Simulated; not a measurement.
Theory: DFT PBE, scalar-relativistic, plane waves, PAW. All cells share a 420 eV cutoff and Γ-centred k meshes spaced at most about 0.3 Å⁻¹ (about 0.25 or finer for metals, 2π included). No spin polarisation.

All energies are static (0 K, no zero-point motion).

Question: Which of these relaxed structures of ZrO₅ is the lowest in energy?
A.

```
Zr O
1.0
     0.00000    2.97190    2.97190
     2.97190    0.00000    2.97190
     2.97190    2.97190    0.00000
Zr O
1 5
Cartesian
  0.0000 0.0000 0.0000
  1.4860 1.4860 1.4860
  3.7194 3.7194 3.7194
  3.7194 2.2244 2.2244
  2.2244 3.7194 2.2244
  2.2244 2.2244 3.7194
```

B.

```
Zr O
1.0
     4.20212    0.00000    0.00000
    -2.10106    3.63914    0.00000
     0.00000    0.00000    4.07137
Zr O
1 5
Direct
  0.00000 0.00000 0.00000
  0.33333 0.66667 0.16941
  0.33333 0.66667 0.83059
  0.66667 0.33333 0.83059
  0.66667 0.33333 0.16941
  0.00000 0.00000 0.50000
```

Answer: B. The other, A, lies 1.00 eV/atom higher. Forms: B P6/mmm; A F-43m. Counting O atoms around Zr (those within 1.25 times the shortest such distance or 1.15 times the sum of covalent radii, 1.27 where that leaves under three; a plus sign parts nearer from farther groups): B has Zr 2+12; A has Zr 16. B holds O–O pairs (shortest 1.38 Å, as in superoxide); in A the shortest O–O distance is 2.09 Å. Both come from invented guesses.

Cells relaxed within their symmetry can be saddle points. Some structure types and database cells were kept out of the candidates from the start, so a known form may be missing.
